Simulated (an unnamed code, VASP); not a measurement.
**Cross-check of InP (InP(110)) between VASP and the unnamed code**

Wanted: the spread between two codes on one cell, functional and k mesh. The structure shown is the end of the VASP relaxation below.

Main program and level: unnamed code; plane waves, with VASP 6.6.1 beside it; single point at PBE and band structure at PBE.

### 1. The structure

The cell holds 18 atoms: 9 In and 9 P. Its edges and angles: a = 4.072 Å, b = 5.759 Å, c = 33.535 Å, α = 90.0°, β = 90.0°, γ = 90.0°. It derives from InP. As first built, before any earlier steps moved the atoms (in the runner's words): 9 layers, strained by -4 % in the plane. Vacuum lies along c.

### 2. VASP: relaxation, PBE

This run makes the geometry at which the two programs are then compared.

Lines of VASP's logs that name or quote its potential files are left out.

File INCAR:

```
SYSTEM = InP
PREC = Normal
ENCUT = 320
EDIFF = 1E-05
NELM = 120
ISMEAR = 0
SIGMA = 0.03
LREAL = Auto
ALGO = Fast
GGA = PE
NBANDS = 54
LORBIT = 11
LWAVE = .FALSE.
LCHARG = .FALSE.
KPAR = 2
NCORE = 2
IBRION = 2
NSW = 60
ISIF = 2
EDIFFG = -0.03
POTIM = 0.4
MAXMIX = 40
IDIPOL = 3
LDIPOL = .TRUE.
DIPOL = 0.5 0.5 0.5
```

File POSCAR:

```
InP
1.0
    4.0721121061      0.0000000000      0.0000000000
    0.0000000000      5.7588361680      0.0000000000
    0.0000000000      0.0000000000     33.5346757296
In P
9 9
Direct
    0.0000000000      0.0000000000      0.2385590400
    0.5000000000      0.5000000000      0.3039192800
    0.0000000000      0.0000000000      0.3692795200
    0.5000000000      0.5000000000      0.4346397600
    0.0000000000      0.0000000000      0.5000000000
    0.5000000000      0.5000000000      0.5653602400
    0.0000000000      0.0000000000      0.6307204800
    0.5000000000      0.5000000000      0.6960807200
    0.0000000000      0.0000000000      0.7614409600
    0.0000000000      0.7500000000      0.3039192800
    0.5000000000      0.2500000000      0.2385590400
    0.0000000000      0.7500000000      0.4346397600
    0.5000000000      0.2500000000      0.3692795200
    0.0000000000      0.7500000000      0.5653602400
    0.5000000000      0.2500000000      0.5000000000
    0.0000000000      0.7500000000      0.6960807200
    0.5000000000      0.2500000000      0.6307204800
    0.5000000000      0.2500000000      0.7614409600
```

File KPOINTS:

```
Automatic mesh
0
Gamma
6 4 1
0 0 0
```

The projector-augmented-wave data sets are In and P (PBE family, release 64).

The run is started by

```console
> mpirun -np 4 vasp_std
```

Numbers of over 12 decimals in the logs are rounded to 6 here.

What it wrote:

```text
[banner, memory and clock lines left out]
running    4 mpi-ranks, on    1 nodes
 distrk:  each k-point on    2 cores,    2 groups
 distr:  one band on    2 cores,    1 groups

 POSCAR found type information on POSCAR InP
 POSCAR found :  2 types and      18 ions
 LDA part: xc-table for (Slater+PW92), standard interpolation
 POSCAR, INCAR and KPOINTS ok, starting setup
 FFT: planning ... GRIDC
 FFT: planning ... GRID_SOFT
 FFT: planning ... GRID
 WAVECAR not read
 entering main loop
       N       E                     dE             d eps       ncg     rms          rms(c)
DAV:   1     0.304721873357E+03    0.30472E+03   -0.18135E+04  1312   0.679E+02
DAV:   2    -0.366586742576E+02   -0.34138E+03   -0.32831E+03  1672   0.148E+02
DAV:   3    -0.747146893380E+02   -0.38056E+02   -0.37597E+02  1584   0.511E+01
DAV:   4    -0.763253862364E+02   -0.16107E+01   -0.16038E+01  1776   0.121E+01
DAV:   5    -0.763809742156E+02   -0.55588E-01   -0.55550E-01  1686   0.216E+00    0.174E+01
RMM:   6    -0.720502508491E+02    0.43307E+01   -0.63037E+00  1296   0.527E+00    0.991E+00
RMM:   7    -0.716763205622E+02    0.37393E+00   -0.66751E+00  1296   0.523E+00    0.310E+00
RMM:   8    -0.715331393276E+02    0.14318E+00   -0.12598E+00  1296   0.287E+00    0.864E-01
RMM:   9    -0.715014441505E+02    0.31695E-01   -0.98800E-02  1322   0.104E+00    0.462E-01
RMM:  10    -0.715054026244E+02   -0.39585E-02   -0.38416E-02  1538   0.500E-01    0.409E-01
RMM:  11    -0.715061088607E+02   -0.70624E-03   -0.12508E-02  1296   0.281E-01    0.181E-01
RMM:  12    -0.715057290854E+02    0.37978E-03   -0.16998E-03  1337   0.135E-01    0.980E-02
RMM:  13    -0.715057757234E+02   -0.46638E-04   -0.41523E-04  1546   0.606E-02    0.123E-01
RMM:  14    -0.715059108156E+02   -0.13509E-03   -0.14835E-04  1293   0.299E-02    0.104E-01
RMM:  15    -0.715062745926E+02   -0.36378E-03   -0.52716E-04  1300   0.485E-02    0.687E-02
RMM:  16    -0.715063851661E+02   -0.11057E-03   -0.10274E-04  1151   0.231E-02    0.731E-02
RMM:  17    -0.715064720655E+02   -0.86899E-04   -0.31377E-05   953   0.131E-02    0.733E-02
RMM:  18    -0.715065164468E+02   -0.44381E-04   -0.27657E-05   933   0.118E-02    0.759E-02
RMM:  19    -0.715065730445E+02   -0.56598E-04   -0.13022E-05   903   0.706E-03    0.822E-02
RMM:  20    -0.715065965868E+02   -0.23542E-04   -0.83750E-06   879   0.613E-03    0.926E-02
RMM:  21    -0.715066254675E+02   -0.28881E-04   -0.47891E-06   863   0.484E-03    0.103E-01
RMM:  22    -0.715066528671E+02   -0.27400E-04   -0.38566E-06   780   0.415E-03    0.115E-01
RMM:  23    -0.715066610068E+02   -0.81397E-05   -0.13241E-06   632   0.313E-03
   1 F= -.71506661E+02 E0= -.71506661E+02  d E =-.715067E+02
[... from here on, the cycles between the ionic steps are left out ...]
   2 F= -.71876034E+02 E0= -.71876034E+02  d E =-.369373E+00
  13 F= -.72836814E+02 E0= -.72836814E+02  d E =-.574453E-02
  14 F= -.72839312E+02 E0= -.72839312E+02  d E =-.249800E-02
  15 F= -.72839642E+02 E0= -.72839642E+02  d E =-.282806E-02
  16 F= -.72841582E+02 E0= -.72841582E+02  d E =-.194049E-02
  17 F= -.72841918E+02 E0= -.72841918E+02  d E =-.227641E-02
  18 F= -.72841798E+02 E0= -.72841798E+02  d E =-.215664E-02
  19 F= -.72842028E+02 E0= -.72842028E+02  d E =-.238597E-02
  20 F= -.72843121E+02 E0= -.72843121E+02  d E =-.109320E-02
  21 F= -.72843364E+02 E0= -.72843364E+02  d E =-.133618E-02
  22 F= -.72843114E+02 E0= -.72843114E+02  d E =-.108680E-02
  23 F= -.72843403E+02 E0= -.72843403E+02  d E =-.137492E-02
 curvature:  -0.36 expect dE=-0.133E-03 dE for cont linesearch -0.455E-06
 trial: gam= 0.52890 g(F)=  0.371E-03 g(S)=  0.000E+00 ort = 0.566E-04 (trialstep = 0.251E+01)
 search vector abs. value=  0.114E-02
 bond charge predicted
       N       E                     dE             d eps       ncg     rms          rms(c)
DAV:   1    -0.728435399306E+02   -0.14343E-03   -0.77942E-02  1296   0.785E-01    0.141E-01
RMM:   2    -0.728439078302E+02   -0.36790E-03   -0.45900E-03  1296   0.233E-01    0.850E-02
RMM:   3    -0.728439706011E+02   -0.62771E-04   -0.81671E-04  1310   0.106E-01    0.439E-02
RMM:   4    -0.728440102498E+02   -0.39649E-04   -0.22378E-04  1436   0.522E-02    0.232E-02
RMM:   5    -0.728440236652E+02   -0.13415E-04   -0.40677E-05  1088   0.213E-02    0.197E-02
RMM:   6    -0.728440244317E+02   -0.76649E-06   -0.73958E-06   864   0.992E-03
  24 F= -.72844024E+02 E0= -.72844024E+02  d E =-.621849E-03
 trial-energy change:   -0.000622  1 .order   -0.000605   -0.001006   -0.000205
 step:   3.1520(harm=  3.1520)  dis= 0.00637  next Energy=   -72.844034 (dE=-0.632E-03)
 reached required accuracy - stopping structural energy minimisation
```

Parts of OUTCAR (step 2):

```text
ion  position               nearest neighbor table
   1  0.000  0.000  0.239-  11 2.49  11 2.49  10 2.62
   2  0.500  0.500  0.304-  10 2.49  10 2.49  13 2.62  11 2.62
   3  0.000  0.000  0.369-  13 2.49  13 2.49  10 2.62  12 2.62
   4  0.500  0.500  0.435-  12 2.49  12 2.49  15 2.62  13 2.62
   5  0.000  0.000  0.500-  15 2.49  15 2.49  12 2.62  14 2.62
   6  0.500  0.500  0.565-  14 2.49  14 2.49  15 2.62  17 2.62
   7  0.000  0.000  0.631-  17 2.49  17 2.49  16 2.62  14 2.62
   8  0.500  0.500  0.696-  16 2.49  16 2.49  17 2.62  18 2.62
   9  0.000  0.000  0.761-  18 2.49  18 2.49  16 2.62
  10  0.000  0.750  0.304-   2 2.49   2 2.49   3 2.62   1 2.62
  11  0.500  0.250  0.239-   1 2.49   1 2.49   2 2.62
  12  0.000  0.750  0.435-   4 2.49   4 2.49   5 2.62   3 2.62
  13  0.500  0.250  0.369-   3 2.49   3 2.49   2 2.62   4 2.62
  14  0.000  0.750  0.565-   6 2.49   6 2.49   5 2.62   7 2.62
  15  0.500  0.250  0.500-   5 2.49   5 2.49   6 2.62   4 2.62
  16  0.000  0.750  0.696-   8 2.49   8 2.49   7 2.62   9 2.62
  17  0.500  0.250  0.631-   7 2.49   7 2.49   8 2.62   6 2.62
  18  0.500  0.250  0.761-   9 2.49   9 2.49   8 2.62

  LATTYP: Found a simple orthorhombic cell.
 ALAT       =     4.0721121061
 B/A-ratio  =     1.4142135624
 C/A-ratio  =     8.2352044482

 Subroutine GETGRP returns: Found  4 space group operations
 (whereof  4 operations were pure point group operations)

The static configuration has the point symmetry C_2v.

 Found     12 irreducible k-points:

   k-points           NKPTS =     12   k-points in BZ     NKDIM =     12   number of bands    NBANDS=     54

   dimension x,y,z NGX =    18 NGY =   28 NGZ =  150
   dimension x,y,z NGXF=    36 NGYF=   56 NGZF=  300

   ENCUT  =  320.0 eV  23.52 Ry    4.85 a.u.   5.94  8.40 48.91*2*pi/ulx,y,z

   NELECT =      72.0000    total number of electrons

 k-points in reciprocal lattice and weights: Automatic mesh
   0.00000000  0.00000000  0.00000000       0.042
   0.16666667  0.00000000  0.00000000       0.083
   0.33333333  0.00000000  0.00000000       0.083
   0.50000000  0.00000000  0.00000000       0.042
   0.00000000  0.25000000  0.00000000       0.083
   0.16666667  0.25000000  0.00000000       0.167
   0.33333333  0.25000000  0.00000000       0.167
   0.50000000  0.25000000  0.00000000       0.083
   0.00000000  0.50000000  0.00000000       0.042
   0.16666667  0.50000000  0.00000000       0.083
   0.33333333  0.50000000  0.00000000       0.083
   0.50000000  0.50000000  0.00000000       0.042

 dipolmoment           0.000000      0.000000      0.000000 electrons x Angstroem

 average (electrostatic) potential at core
       1 -42.1868       2 -41.9533       3 -41.9280       4 -41.9465       5 -41.9160
       6 -41.9465       7 -41.9280       8 -41.9533       9 -42.1868      10 -87.8195
      11 -87.5975      12 -87.7442      13 -87.7274      14 -87.7442      15 -87.7304
      16 -87.8195      17 -87.7274      18 -87.5975

 E-fermi :   0.4126

 k-point     1 :       0.0000    0.0000    0.0000
  band No.  band energies     occupation
    ...
     32      -0.2854      2.00000
     33      -0.0856      2.00000
     34      -0.0105      2.00000
     35       0.1814      2.00000
     36       0.2770      2.00000
     37       0.9882      0.00000
     38       1.5233      0.00000
     39       1.5868      0.00000
     40       2.1493      0.00000
     41       2.3390      0.00000
    ...

 k-point     2 :       0.1667    0.0000    0.0000
  band No.  band energies     occupation
    ...
     32      -0.8269      2.00000
     33      -0.6549      2.00000
     34      -0.6042      2.00000
     35      -0.3699      2.00000
     36      -0.3337      2.00000
     37       1.6876      0.00000
     38       1.7640      0.00000
     39       2.0275      0.00000
     40       2.3508      0.00000
     41       2.8198      0.00000
    ...

 k-point     3 :       0.3333    0.0000    0.0000
  band No.  band energies     occupation
    ...
     32      -1.3642      2.00000
     33      -1.2367      2.00000
     34      -1.0823      2.00000
     35      -0.8624      2.00000
     36      -0.6813      2.00000
     37       1.6829      0.00000
     38       1.7813      0.00000
     39       2.3220      0.00000
     40       2.3525      0.00000
     41       2.4755      0.00000
    ...

  Total       13.8581644      8.2373870     -0.4962947      0.0000000      0.0000000      0.0000000
  in kB       28.2336957     16.7823004     -1.0111175      0.0000000      0.0000000      0.0000000
  external PRESSURE =      14.6682929 kB  Pullay stress =       0.0000000 kB

  energy-cutoff  :      320.00
  volume of cell :      786.41
      direct lattice vectors                 reciprocal lattice vectors
     4.072112106  0.000000000  0.000000000     0.245572807  0.000000000  0.000000000
     0.000000000  5.758836168  0.000000000     0.000000000  0.173646197  0.000000000
     0.000000000  0.000000000 33.534675730     0.000000000  0.000000000  0.029819880

 POSITION                                       TOTAL-FORCE (eV/Angst)
 -----------------------------------------------------------------------------------
      0.00000      0.28886      8.42526        -0.000000      0.017271      0.002996
      2.03606      2.74249     10.05166        -0.000000      0.014722      0.017920
      0.00000      5.66820     12.43266         0.000000      0.003710     -0.024857
      2.03606      2.77219     14.54337        -0.000000     -0.007022      0.012962
      0.00000      5.67878     16.76734        -0.000000     -0.024842     -0.000000
      2.03606      2.77219     18.99131        -0.000000     -0.007022     -0.012962
      0.00000      5.66820     21.10202         0.000000      0.003710      0.024857
      2.03606      2.74249     23.48301        -0.000000      0.014722     -0.017920
      0.00000      0.28886     25.10942        -0.000000      0.017271     -0.002996
      0.00000      4.27142     10.24535        -0.000000      0.001535      0.003739
      2.03606      1.59758      7.70912        -0.000000      0.003392      0.001926
      0.00000      4.29290     14.59634        -0.000000      0.003058     -0.007246
      2.03606      1.44138     12.32659        -0.000000     -0.021741     -0.004291
      0.00000      4.29290     18.93833        -0.000000      0.003058      0.007246
      2.03606      1.44042     16.76734        -0.000000     -0.005009     -0.000000
      0.00000      4.27142     23.28933        -0.000000      0.001535     -0.003739
      2.03606      1.44138     21.20809        -0.000000     -0.021741      0.004291
      2.03606      1.59758     25.82555        -0.000000      0.003392     -0.001926
 -----------------------------------------------------------------------------------
    total drift:                               -0.000000     -0.091382      0.000006

  FREE ENERGIE OF THE ION-ELECTRON SYSTEM (eV)
  ---------------------------------------------------
  free  energy   TOTEN  =       -72.8440244317 eV

  energy  without entropy=      -72.8440244317  energy(sigma->0) =      -72.84402443

 reached required accuracy - stopping structural energy minimisation

 vacuum level on the upper side and lower side of the slab         5.138         5.138

 total charge
# of ion       s       p       d       tot
------------------------------------------
    1        1.256   1.250   0.187   2.693
    2        1.187   1.413   0.228   2.828
    3        1.189   1.434   0.235   2.858
    4        1.188   1.428   0.235   2.850
    5        1.189   1.447   0.238   2.873
    6        1.188   1.428   0.235   2.850
    7        1.189   1.434   0.235   2.858
    8        1.187   1.413   0.228   2.828
    9        1.256   1.250   0.187   2.693
   10        1.039   1.482   0.000   2.521
   11        1.087   1.382   0.000   2.469
   12        1.036   1.490   0.000   2.526
   13        1.038   1.477   0.000   2.515
   14        1.036   1.490   0.000   2.526
   15        1.037   1.484   0.000   2.521
   16        1.039   1.482   0.000   2.521
   17        1.038   1.477   0.000   2.515
   18        1.087   1.382   0.000   2.469
--------------------------------------------------
tot         20.266  25.642   2.008  47.916

[... 3 further parts left out ...]
```

The data set In keeps the semicore shell frozen, which is cheaper and a little less accurate. The run keeps the 4 symmetry operations of its start, so it cannot find a distortion of lower symmetry.

(Part 1 of 3 ends here.)

[Lines on the potential files, build, host, timing and source positions are cut from VASP's logs without a mark.]

[Logs are printed without paths, hosts, clocks, repeated set-up lines and the standing remarks that a program may print on its own settings, such as how far it seeks lower states.]

[Hosts, paths, dates, database ids (printed as entryN), source tags and the programs' standing remarks are cut or masked in the printed files.]
